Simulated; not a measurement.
Notes on BaAsPt

```
CELL_PARAMETERS angstrom
2.24235 3.88386 0.00000
-2.24235 3.88386 0.00000
0.00000 0.00000 8.79488
ATOMIC_POSITIONS crystal
Ba 0.00000 0.00000 0.00000
Ba 0.00000 0.00000 0.50000
Pt 0.33330 0.33340 0.25000
Pt 0.66660 0.66670 0.75000
As 0.33330 0.33340 0.75000
As 0.66660 0.66670 0.25000
```

Method: PBEsol, no spin polarisation; PAW, plane waves to 420 eV, 9×9×4 Γ-centred mesh, gaussian occupations (width 0.0404 eV), atoms fixed.

**Question.** What happens at the Fermi level?

**Answer.** It is a metal, with about 6.4 states/eV a cell as the mean within 0.25 eV of the Fermi level, mostly As p (55 %) and Pt d (32 %).

**Question.** Is it stable against the elements?

**Answer.** -0.91 eV an atom against the elements' usual phases (free molecules for gases, crystals otherwise, with no correction for O₂ or N₂), so it is bound against them; other compounds may still compete. Relaxing would lower it.

**Question.** Give the Bader charges.

**Answer.** Bader charges in e: Ba +1.26, As -0.45, Pt -0.81. In the mean Ba gives up most and Pt takes most.

**Question.** What do density and ELF say about some of the short contacts?

**Answer.** Pt–As at 2.59 Å: least valence density 0.46 e/Å³ and ELF 0.44 there. Ba–Pt at 3.40 Å: least valence density 0.13 e/Å³ and ELF 0.13 there. Ba–As at 3.40 Å: least valence density 0.12 e/Å³ and ELF 0.11 there. Both are smooth PAW fields, read partly inside the augmentation spheres.

**Question.** Is the cell too large or too small?

**Answer.** The pressure is -3.1 GPa (compression positive), so with the atoms held at these fractions the cell would first shrink. The principal stresses -6.1, -6.1, 2.9 GPa differ, so its shape would change too.

Origin: a known structure type with other elements, at an estimated volume, so it need not be a known compound. Caveats: many states at the Fermi level without spin polarisation, so a magnetic state may lie lower.

Timing: the run behind this (6 atoms in its input) needed 79 s of wall time on one thread (processor not recorded). The program was a development build.
